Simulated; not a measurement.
## Charge transition levels of an added O started as a split pair with an O atom in rocksalt SrO

Supercell of 65 atoms (a = 10.245 Å, b = 10.245 Å, c = 10.245 Å, α = 90.00°, β = 90.00°, γ = 90.00°), the single k point (¼, ¼, ¼) without its symmetry partners, the program with PAW and plane waves, without spin–orbit coupling. Each charge state was relaxed with PBEsol; other functionals are single points on PBEsol atoms; where several starts ran, each row takes the lowest. The valence top and gap of the host come from its small cell on a dense mesh, with the band extrema sought between the mesh points, lined up by the mean potential. Energies hold the monopole and alignment terms (assumed dielectric constant 14.5) and put the Fermi level at the host's valence top.

PBEsol (host gap 3.20 eV):

```tsv
charge	energy less that of q = +1 (eV)	moment (μB)	nearest atoms to the placed atom or the middle of the vacant sites (Å)
+1*	0.000	0.9	O 1.37, Sr 2.33, Sr 2.35, Sr 2.63, Sr 2.68, O 2.98
0	0.115	0 (no spin)	O 1.44, Sr 2.31, Sr 2.32, Sr 2.59, Sr 2.60, O 2.97
−1	2.490	1.0	O 2.13, Sr 2.41, Sr 2.41, Sr 2.41, Sr 2.85, Sr 2.85
−2	4.120	0 (no spin)	Sr 2.35, Sr 2.35, Sr 2.35, O 2.66, Sr 2.84, Sr 2.84
```

(1) Where do the PBEsol transition levels lie? A level (q/q′) is [E(q′) − E(q)]/(q − q′).

HSE06 (host gap 4.79 eV):

```csv
charge,energy less that of q = 0 (eV),moment (μB),nearest atoms to the placed atom or the middle of the vacant sites (Å)
0,0.000,0 (no spin),"O 1.44, Sr 2.31, Sr 2.32, Sr 2.59, Sr 2.60, O 2.97"
−1,3.548,1.0,"O 2.13, Sr 2.41, Sr 2.41, Sr 2.41, Sr 2.85, Sr 2.85"
−2,6.244,0 (no spin),"Sr 2.35, Sr 2.35, Sr 2.35, O 2.66, Sr 2.84, Sr 2.84"
```

(2) Where do the HSE06 transition levels lie? A level (q/q′) is [E(q′) − E(q)]/(q − q′).

(3) By HSE06 the formation energies against the elements at the valence top are 1.00 eV (q = 0), 4.55 eV (q = −1), 7.25 eV (q = −2). Which of these states is stable with the Fermi level 2.40 eV above the valence top?

* the charge sits partly or wholly in a band of the host, so this cell can't place a level with this state, and a match or miss with it says little.

A level within a few tenths of an eV of an edge may be shallow, or near the edge only because that functional's gap is too small. A cell of this size at one k point can't place a shallow carrier.

Semilocal functionals tend to spread a hole or an electron that a hybrid traps, and a hybrid on PBEsol atoms lacks the distortion that traps it.

Each state relaxed from few starts and may have missed a lower structure; the structure can change with the charge, also beyond the atoms listed.

By PBEsol the host's top filled band at this k point lies 0.20 eV below the valence top and its lowest empty band 0.50 eV above the conduction edge. A charge in those bands shifts the levels by as much, and the point-charge term doesn't apply to it.

Results:

(1) Among the charges computed, from the valence top: (+1/0) at 0.12 eV (with a starred state); (0/−2) at 2.00 eV. The state −1 is never the lowest among those computed.

(2) Among the charges computed, from the valence top: (0/−2) at 3.12 eV. The state −1 is never the lowest among those computed.

(3) E(q) + q·E_F gives 1.00 eV (q = 0), 2.15 eV (q = −1), 2.45 eV (q = −2), so q = 0 (charges beyond the list could lie lower).

The added oxygen behaves as a negative-U, deep acceptor: both functionals make the second electron cheaper than the first, so the charge passes directly from 0 to −2 at a level somewhat above mid-gap. The neutral O–O distance of 1.44 Å fits a peroxide ion, formed when the extra atom bonds to a lattice oxide ion. Its π* orbitals are full, so added electrons must enter the antibonding σ* orbital. The first leaves at most a weak, three-electron bond at 2.13 Å, and the second removes the remaining bond order, giving two oxide ions 2.66 Å apart. Bond cleavage and the stronger attraction of O²⁻ to the surrounding Sr²⁺ probably repay the repulsion between the added electrons.

With the Fermi level near mid-gap, HSE06 thus favours the intact peroxide, which binds the extra oxygen without supplying free holes. The −1 state is unstable to disproportionation, but whether it could survive for a time after capturing an electron depends on barriers that these energies don't give.

Wall time of the runs: PBEsol single point (5 runs), 0.3 to 30 s each on 7 to 8 threads, plus one NVIDIA GB300 GPU for 2 of the runs; PBEsol relaxation (4 runs, 65 atoms), 7.1 to 20 s each on one NVIDIA GB300 GPU, with 8 threads; HSE06 single point (8 runs), 3.9 s to 7.2 min each on 7 to 8 threads, plus one NVIDIA GB300 GPU for 5 of the runs. They ran on 7 to 8 threads of Arm Neoverse V2 (where recorded), plus one NVIDIA GB300 GPU for 11 of the runs. Each time covers all that its run computed. Some machines were shared with other jobs. The program was a development build.
